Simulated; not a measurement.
**Structures of GaSi2: which is lowest?**

Plane-wave DFT with scalar-relativistic PAW potentials, cutoff 420 eV, Γ-centred meshes chosen by cell and gap, Gaussian smearing with energies taken to zero width. Every cell was relaxed (cell and atoms) in a run of its own, within the symmetry of its start. Functional: PBE.

Relaxed structures (starts from databases or built by putting these elements on another compound's sites):
A. P6/mmm, 3 atoms in the computed cell, a = 4.105 Å, c = 3.653 Å; sites (symmetry × multiplicity) Ga 6/mmm × 1, Si -6m2 × 2; start: built
B. P6_3mc, 6 atoms in the computed cell, a = 3.716 Å, c = 9.271 Å; sites (symmetry × multiplicity) Ga 3m. × 2, Si 3m. × 2 + 3m. × 2; start: built

Q: Rank them by energy. Could pressure change the order?

A:
| structure | group | E − E(lowest) (meV/atom) | V (Å³/atom) | gap on mesh (eV) |
| --- | --- | --- | --- | --- |
| B | P6_3mc | 0.0 | 18.48 | 0.00 |
| A | P6/mmm | 161 | 17.77 | 0.00 |

B is lowest, 161 meV/atom under A. A is denser by 0.70 Å³/atom, so pressure favours it: ΔE/ΔV, with ΔE in eV and 1 eV/Å³ = 160.2 GPa, gives about 37 GPa for equal enthalpy if both cells were rigid; at such pressures compression changes ΔV much, so this is a scale only. Other structures may lie lower than all of these, and vibrations aren't counted.

Cost: of two timed runs behind this (PBE cell relaxation; inputs of 3 to 6 atoms), the shorter needed 75 s of wall time and the longer 2.4 min, on one thread of Arm Neoverse V1. Launch command: `dft run input.yaml --threads 1 --pin off --max-ram 2560MiB --backend cpu --events-out ev --progress --plain --runs-dir out`. The hosts were shared, so the times are rough. The program was a development build.
